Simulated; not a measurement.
This guess for Al5Cu3 is about to be relaxed.

```cif
data_structure
_symmetry_space_group_name_H-M 'P 1'
_symmetry_Int_Tables_number 1
_cell_length_a 5.9539
_cell_length_b 5.9539
_cell_length_c 5.9539
_cell_angle_alpha 117.032
_cell_angle_beta 117.032
_cell_angle_gamma 95.222
_cell_volume 155.24
loop_
_atom_site_label
_atom_site_type_symbol
_atom_site_fract_x
_atom_site_fract_y
_atom_site_fract_z
_atom_site_occupancy
Al1 Al 0.50000 0.50000 0.50000 1
Al2 Al 0.00000 0.00000 0.50000 1
Al3 Al 0.50000 0.00000 0.00000 1
Al4 Al 0.00000 0.50000 0.00000 1
Al5 Al 0.00000 0.00000 0.00000 1
Cu1 Cu 0.50000 0.00000 0.50000 1
Cu2 Cu 0.00000 0.50000 0.50000 1
Cu3 Cu 0.50000 0.50000 0.00000 1
```

Level of theory: DFT PBE, scalar-relativistic, plane waves, PAW. Cutoff 420 eV, Gaussian smearing, Γ-centred meshes. Cell and atoms relax first on a coarse mesh, the cell is then made exact in the group found at 0.06 to 0.08 Å, and last on a converged mesh; the steps can't lower the symmetry of their start. No spin polarisation.

A guess keeps its type if space group and coordination stay and the shape of the cell changes little (axis ratios within about 15 %, angles within 6°); the volume may change.

Task: Does it keep its structure type, or change into something else?

Result: It keeps its type. The symmetry stays I4/mmm (No. 139). The volume per atom shrinks by 25.7 %, from 19.4 to 14.4 Å³. The shortest distance goes from 2.98 Å (Al–Cu and Al–Al) to 2.72 Å (Al–Cu and Al–Al). The ratio c/a of the conventional cell changes by a factor of 1.06. Counting neighbours within 15 % of an atom's shortest distance, the start has Al 12, Cu 12 and the end Al 12, Cu 12.

The zero of energy is the elements' standard structures at the same level; no fitted shifts are applied.

Task: At what energy does it end?

Result: −0.07 eV/atom.

The last run used an 8×8×8 mesh for its 8-atom cell and Gaussian smearing of 0.10 eV. Symmetry constrained the relaxation, so the result can be a saddle point. Another cell of the same search, in R-3m, lies 121 meV/atom lower, so this cell isn't the stable form at this level.

Time and hardware: 3 of the runs behind this (PBE cell relaxation; inputs of 8 atoms) took 33 s to 4.4 min of wall time each, on one thread of Arm Neoverse V2. Launch command: `dft run input.yaml --threads 1 --pin off --max-ram 2560MiB --backend cpu --events-out ev --progress --plain --runs-dir out`. The hosts were shared, and the program was a development build.
